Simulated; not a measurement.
## Formation energy of GdMg3 in the AuCu3-type structure

Level of theory: DFT, PBE, scalar-relativistic, collinear spin; plane waves to 420 eV with PAW datasets, Γ-centred 8×8×4 mesh, 0.05 eV Gaussian smearing. The datasets are the program's generated set soft_2.

This is a trial structure; measured cells of the compound in the Crystallography Open Database are in space group Fm-3m.

It takes space group Pm-3m (No. 221, cubic). The conventional cell has a = 4.693 Å, b = 4.693 Å, c = 4.693 Å, α = 90.00°, β = 90.00°, γ = 90.00°. Gd (site symmetry m-3m) is surrounded by 12 Mg at 3.32 Å. Mg (site symmetry 4/mmm) has 4 Gd at 3.32 Å and 8 Mg at 3.32 Å as nearest neighbours. (Neighbours are counted to 15 % beyond the shortest distance.)

The elements were computed in their standard states with the same datasets, cutoff and functional. The compound's run is antiferromagnetic, with site spin moments Gd 7.47, -7.47 μB. Absolute energies hang on the potentials; compare differences alone.

Energy of the relaxed cell (8 atoms, smearing extrapolated to zero): -30207.903 eV. Elements, in eV/atom: Gd -9332.227, Mg -1923.800.

Problem. What is the formation energy?

Solution. [-30207.903 − (2 × -9332.227 + 6 × -1923.800)] / 8 = -0.08 eV/atom, or -8 kJ per mole of atoms.

The value is for 0 K, without zero-point energy. A negative value shows stability against the elements alone, not against other compounds or structures.

Without a U the 4f levels of Gd lie too near the Fermi level, so their share of the states there, and what hangs on it, is overstated. These numbers lack spin–orbit coupling. The run wasn't fully tested for a lower electronic state. Site moments are of spin, integrated over atomic spheres.

The run behind this (8 atoms in its input, 2 SCF iterations) needed 2.2 min of wall time on 2 threads of Arm Neoverse V2, with a peak memory of 1.8 GiB. The command was `dft run input.yaml --threads 2 --pin off --max-ram 2662MiB --backend cpu --events-out ev --progress --plain --runs-dir out`. The host was shared, and the program was a development build.
